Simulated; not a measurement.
# Structure optimisation: phosphorus, simple cubic

Method: DFT, revPBE, plane waves (420 eV) with PAW, scalar-relativistic. The PAW files were generated under PBE, with cores re-solved for the functional.

k-point mesh 12×12×12, Fermi-Dirac smearing 0.1 eV, no spin polarisation. Cell and atoms relax.

Starting structure:

```cif
data_structure
_symmetry_space_group_name_H-M 'P 1'
_symmetry_Int_Tables_number 1
_cell_length_a 2.5428
_cell_length_b 2.5428
_cell_length_c 2.5428
_cell_angle_alpha 90.000
_cell_angle_beta 90.000
_cell_angle_gamma 90.000
_cell_volume 16.44
loop_
_atom_site_label
_atom_site_type_symbol
_atom_site_fract_x
_atom_site_fract_y
_atom_site_fract_z
_atom_site_occupancy
P1 P 0.00000 0.00000 0.00000 1
```

**Question.** The pressure at the start is -8.4 GPa. By how much does the volume change?

**Answer.** From 16.44 to 14.76 Å³ per atom, -10.2 %. The final cell has a = 2.453 Å.

**Question.** How much energy does the relaxation gain?

**Answer.** 46.5 meV per atom.

Path of the relaxation (the plane waves are chosen anew near the end, which can shift the energy a little):

| step | E − E(final) (meV/atom) | V (Å³/atom) | P (GPa) | max force (eV/Å) |
| --- | --- | --- | --- | --- |
| 0 | 46.55 | 16.441 | -8.45 | 0.000 |
| 1 | 5.86 | 15.333 | -3.14 | 0.000 |
| 2 | -0.09 | 14.747 | 0.05 | 0.000 |
| 3 | -0.09 | 14.756 | -0.01 | 0.000 |
| 4 | 0.00 | 14.756 | -0.02 | 0.000 |

The revPBE relaxation behind this took 2 s of wall time on 2 threads of Arm Neoverse V1. The host was shared, and the program was a development build.
